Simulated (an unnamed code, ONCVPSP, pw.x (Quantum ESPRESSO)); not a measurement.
**Ta (Z = 73): does the ONCV potential hold in the solid?**

- Element: tantalum
- Generator: ONCVPSP 4.0.1.1 (patched build)
- Type: optimised norm-conserving Vanderbilt (ONCV)
- Functional: PBE
- Relativity: scalar-relativistic
- Frozen core: [Kr] 4d10 4f14
- Valence charge: 13
- Reference configuration: 5s2 5p6 5d3.5 6s1.5
- Partial waves: 5s+6s: rc 1.60 bohr, ncon 4, nbas 9, qcut 7.2 1/bohr, 2 projectors; 5p: rc 1.85 bohr, ncon 4, nbas 7, qcut 6.7 1/bohr, 2 projectors, debl 3.2 Ha; 5d: rc 2.65 bohr, ncon 3, nbas 8, qcut 4.8 1/bohr, 2 projectors, debl 0.3 Ha
- Local potential: polynomial inside 1.20 bohr (lpopt 3, dvloc0 4 Ha)
- Core correction: Teter function, fcfact 5.5, rcfact 1.45

Atomic tests: cutoffs needed: 20 Ha and 23 Ha (the cutoffs (Ha) at which the residual kinetic energy of the hardest occupied pseudo-wave falls to 1 and 0.1 mHa per electron); ghost test: no bound ghost flagged; GHOST(+) flagged for s at 270.8 eV; largest excitation error: -5.5 meV (all-electron minus pseudo) for 5s2 5p6 5d3 6s0, out of 4 test configurations.

Crystal test: bcc Ta in pw.x 7.5, no spin, 14³ k-points, Fermi–Dirac smearing 0.01 Ry, cutoffs 55/220 Ry. The reference is all-electron LAPW (unnamed code) with the same functional, mesh and smearing; V0 and B0 come from Birch–Murnaghan fits to the pressures at five volumes. Errors are pseudo minus all-electron; Δ is the rms difference of the E(V) curves that follow from these fits, minima aligned, over ±6 % about the mean V0. Mesh and smearing are coarse, so the numbers serve the comparison and aren't converged zero-temperature values; the lattice is a test structure that the element need not adopt.

| V (Å³/atom) | P all-electron (GPa) | P pseudo (GPa) |
| --- | --- | --- |
| 17.282 | 12.43 | 9.17 |
| 17.737 | 6.48 | 3.57 |
| 18.192 | 1.22 | -1.39 |
| 18.647 | -3.44 | -5.79 |
| 19.102 | -7.57 | -9.68 |

All-electron: a0 = 3.321 Å (V0 = 18.31 Å³/atom), B0 = 193.2 GPa.

Pseudopotential: mean pressure error (GPa): -2.65; a0 (Å): 3.306; a0 error (%): -0.45; B0 error (%): -0.6; Δ (meV/atom): 10.5.

At the middle volume, how do free energy and pressure move when the wave cutoff is lowered (ecutrho kept at four times it)?

```csv
cutoff (Ry),shift of F (meV/atom),shift of P (GPa)
25,+2455.8,-61.46
33,+494.3,-21.97
44,+19.7,-1.87
```

The run at the middle volume (104 k-points, 7 iterations) took about 18 s on one core of a shared host (Neoverse-N1, 64 threads, 124 GiB, load 58).
